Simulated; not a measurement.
Theory: DFT PBE, scalar-relativistic, plane waves, PAW. Settings: cutoff 420 eV, Γ-centred meshes spaced at most about 0.3 Å⁻¹, and about 0.25 Å⁻¹ or finer for metals (2π included), Gaussian smearing. No spin polarisation.

Temperature and zero-point effects are left out.

Question: Which of these relaxed structures of Ga2SnO2 is the lowest in energy?
A. Space group P-3m1 (No. 164), trigonal, a = 3.092 Å, c = 9.318 Å. Around Ga lie 3 O at 2.03 Å; Sn is surrounded by 6 O at 3.08 Å and 6 Sn at 3.09 Å; O is surrounded by 3 Ga at 2.03 Å, 3 Sn at 3.08 Å and 6 O at 3.09 Å.
B. Space group P-3m1 (No. 164), trigonal, a = 3.180 Å, c = 9.402 Å. Ga has 3 O at 1.96 Å, 3 Sn at 3.17 Å and 6 Ga at 3.18 Å; Sn is surrounded by 6 Ga at 3.17 Å and 6 Sn at 3.18 Å; O has 3 Ga at 1.96 Å.

Answer: B. The other, A, lies 107 meV/atom higher. Counting O atoms around Ga and Sn (those within 1.25 times the shortest such distance or 1.15 times the sum of covalent radii; the shortest distance is added where it is long for a bond): B has Ga 3, Sn 6 from 3.7 Å; A has Ga 3, Sn 6 from 3.1 Å. Both come from invented guesses. The lowest form computed isn't among them: it has space group P6_3/mmc (No. 194), 16.6 Å³/atom and lies 38 meV/atom below the best shown.

Weakly bound directions are ill-defined at this level, which has no dispersion term (P-3m1 at 16.5 Å³/atom, P-3m1 at 15.4 Å³/atom), and this can change margins and order among such cells. Cells relaxed within their symmetry can be saddle points. Some structure types and database cells were kept out of the candidates from the start, so a known form may be missing.
